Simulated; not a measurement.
CaCl₂ built on the 3R-MoS2 prototype, relaxed with r2SCAN+rVV10, was run under altered settings. All numbers are computed, without spin polarisation but where a row says otherwise.

```
Ca Cl
1.0
     1.94189    1.12115    6.21490
    -1.94189    1.12115    6.21490
     0.00000   -2.24230    6.21490
Ca Cl
1 2
Direct
  0.00005 0.00005 0.00005
  0.41975 0.41975 0.41975
  0.24687 0.24687 0.24687
```

The base run's other keys:
```yaml
kpoints:
  mp_grid: { grid: [4, 4, 4] }
hamiltonian:
  xc: hse06
scf:
  occupations: { method: fixed }
  n_extra_bands: 4
```

It takes 14 iterations with 1605 plane waves at 420 eV and 13 k points, and leaves a mean stress of +1.03 GPa. The gap over this mesh is 5.724 eV.

Outcomes, with energy and stress as changes against the base:
```
                                  setting    outcome  ΔF (meV/atom)  Δ mean stress (GPa)  gap on the mesh (eV)  iterations
 PBE hybrid, exx coeff 1.0, omega 0.3 1/Å  converged              –                 -1.3                 8.986          20
PBE hybrid, exx coeff 0.35, omega 0.1 1/Å  converged              –                 -0.2                 6.807          17
```
A dash marks a value that wasn't obtained or can't be compared. Stress is positive in compression.

- PBE hybrid, exx coeff 1.0, omega 0.3 1/Å. That is 100 % exact exchange, screened with ω = 0.3 1/Å, against HSE06's 25 % screened at 0.208 1/Å. The mean stress moves by -1.3 GPa and the gap on the mesh by +3.262 eV (to 8.986). Totals of different functionals aren't comparable.
- PBE hybrid, exx coeff 0.35, omega 0.1 1/Å. That is 35 % exact exchange, screened with ω = 0.1 1/Å, against HSE06's 25 % screened at 0.208 1/Å. The mean stress moves by -0.2 GPa and the gap on the mesh by +1.082 eV (to 6.807). Totals of different functionals aren't comparable. The program warns that on this mesh the truncation of the exchange isn't bounded, so part of the change can be an error of the mesh.

The program warns that its thresholds are loose for a hybrid's stress.

The meshes of the hybrids are coarse, so their gaps aren't converged to the digits shown.

Run times: 3 timed runs behind this (inputs of 3 atoms) took 52 to 72 s of wall time each, on 4 threads (processor not recorded). For example: HSE06 single point, 72 s. Launch command: `dft run input.yaml --threads 4 --pin off --max-ram 3686MiB --backend cpu --events-out ev --progress --plain --runs-dir out`. The program was a development build.
